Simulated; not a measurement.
## What DFT gives for LaAlCo$_{2}$C

```xyz
5
Lattice="-2.2487 3.1209 4.4971 4.3692 -0.0157 -0.0485 2.2258 3.2202 -4.5745" Properties=species:S:1:pos:R:3 pbc="T T T"
La    0.0495    3.0125    2.7176
Co    0.0225    1.7890   -0.0786
Co   -0.0474    4.5239    0.0373
Al    2.2414    3.2190   -0.1271
C     2.0289    3.1238    4.4087
```

Single point with PBE, collinear spin. Cutoff 420 eV, PAW datasets, 4×5×4 Γ-centred k mesh, tetrahedron filling.

The state carries no moments; the state need not be the lowest.

Problem. Is the cell too large or too small?

Solution. The pressure is -9.8 GPa (compression positive), so with the atoms held at these fractions the cell would first shrink; the forces are large, so a full relaxation may end otherwise. The principal stresses -15.8, -9.0, -4.7 GPa differ, so its shape would change too.

Problem. Is there a gap?

Solution. It is a metal, with about 4.9 states/eV a cell as the mean within 0.25 eV of the Fermi level, mostly Co d (50 %), Al p (15 %) and La d (12 %).

Problem. Where is the largest force?

Solution. The largest is on Co3: 0.96 eV/Å, components (0.20, 0.88, -0.32). It makes 21° with the line to a nearest neighbour, C5 at 1.84 Å, pointing towards it.

Problem. What do density and ELF say about some of the short contacts?

Solution. Co–C at 1.77 Å: least valence density 1.15 e/Å³ and ELF 0.41 there. La–C at 2.61 Å: least valence density 0.31 e/Å³ and ELF 0.22 there. La–Co at 3.05 Å: least valence density 0.19 e/Å³ and ELF 0.20 there. Al–Co at 2.45 Å is left out, since its least density falls inside a PAW sphere. These are pseudo-fields; inside the PAW spheres they differ from the all-electron ones.

Origin: a cell with a point defect, so it need not be a known compound. Caveats: empty levels are not fully converged; the k mesh is coarse if the cell is a metal; forces and stress under tetrahedra may miss the slope of the energy; f levels without a U or exact exchange are poorly placed.

Cost: the run behind this (5 atoms in its input) took 5.7 min of wall time on one thread (processor not recorded). The program was a development build.
